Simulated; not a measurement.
# AlPt₃: rattling a relaxed structure

The structure comes from a generated guess, relaxed at this level; another structure or a mixture of phases may lie lower.

The calculation used DFT PBE, scalar-relativistic, plane waves, PAW. Settings: cutoff 420 eV, Γ-centred mesh 10×10×10 on the computed 4-atom cell, Gaussian smearing of 0.10 eV; no spin polarisation.

The cell below (4 atoms, space group Pm-3m (No. 221)) is relaxed within its symmetry.

```
Al Pt
1.0
     3.91915    0.00000    0.00000
     0.00000    3.91915    0.00000
     0.00000    0.00000    3.91915
Al Pt
1 3
Direct
  0.50000 0.50000 0.50000
  0.00000 0.00000 0.50000
  0.50000 0.00000 0.00000
  0.00000 0.50000 0.00000
```

For the test a repeat of it with 8 atoms (edges 3.92, 3.92, 7.84 Å) was strained at random (σ = 1.5 % a component), the atoms were moved at random (σ = 0.05 Å), and all was relaxed again on a coarse 6×6×4 mesh (in the run’s order of axes) with 0.20 eV smearing, with no symmetry imposed.

These runs have no spin–orbit coupling, which can matter for Pt.

**Question.** Is the structure stable against such a distortion?

**Answer.** It returns, within 1 meV/atom of the unmoved cell on that mesh and with the same symmetry when read at 0.1 Å. No instability shows in this cell; modes of other wave vectors, which need another repeat, aren't tested.

Wall-clock times, where recorded: PBE single point (8 atoms), 7.7 s; PBE cell relaxation (2 runs, 4 to 8 atoms), 16 s to 3.1 min each. They ran on one thread of Intel Xeon 6975P-C (Granite Rapids). Each time covers all that its run computed. The hosts were shared with other jobs. The program was a development build.
